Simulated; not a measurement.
**Structure relaxation of NbRh**

All numbers below come from an electronic-structure code, DFT PBE, scalar-relativistic, plane waves, PAW. Cutoff 420 eV, Γ-centred k mesh, Gaussian smearing, no spin polarisation in the final step.

NbRh was placed on the CuPt (L1_1) structure type (R-3m, No. 166), with Nb in place of Cu, Rh in place of Pt, at a guessed volume.

```xyz
2
Lattice="1.4144 0.8166 4.5053 -1.4144 0.8166 4.5053 0.0000 -1.6333 4.5053" Properties=species:S:1:pos:R:3 pbc="T T T"
Nb    0.0000    0.0000    0.0000
Rh    0.0000    0.0000    6.7579
```

Cell and atoms relax at zero pressure; the relaxation can't lower the symmetry of the start. After a coarse first stage the cell is made exact in the group found at 0.06 Å.

The zero of energy is the elements' standard structures at the same level; no fitted shifts are applied.

(1) Which crystal results?

(2) What are its volume, energy, density and gap?

Answers

(1) It keeps R-3m (No. 166). The result has the CuPt (L1_1) structure. Conventional cell: a = 2.840 Å, c = 13.727 Å. Nb is coordinated by 6 Rh at 2.81 Å and 6 Nb at 2.84 Å; Rh has 6 Nb at 2.81 Å and 6 Rh at 2.84 Å.

Space group R-3m:H (No. 166). a = 2.840 Å, b = 2.840 Å, c = 13.727 Å, α = 90.00°, β = 90.00°, γ = 120.00°
```
atom site symmetry x y z
  Nb    3a       -3m  0.0000  0.0000  0.0000
  Rh    3b       -3m  0.6667  0.3333  0.8333
```

(2) The volume per atom is 15.98 Å³. The density is 10.17 g/cm³ and the energy over the elements is -0.18 eV/atom. The gap on the 24×24×24 mesh is 0 eV (a metal).

The final run used a 24×24×24 mesh on its 2-atom cell and 0.10 eV smearing. For metals, differences of a few meV/atom aren't resolved. Symmetry constrained the relaxation, so the result can be a saddle point.

Cost: 3 runs of about 7 core-minutes in all, on AMD EPYC 7R43 (Zen 3) (shared hosts).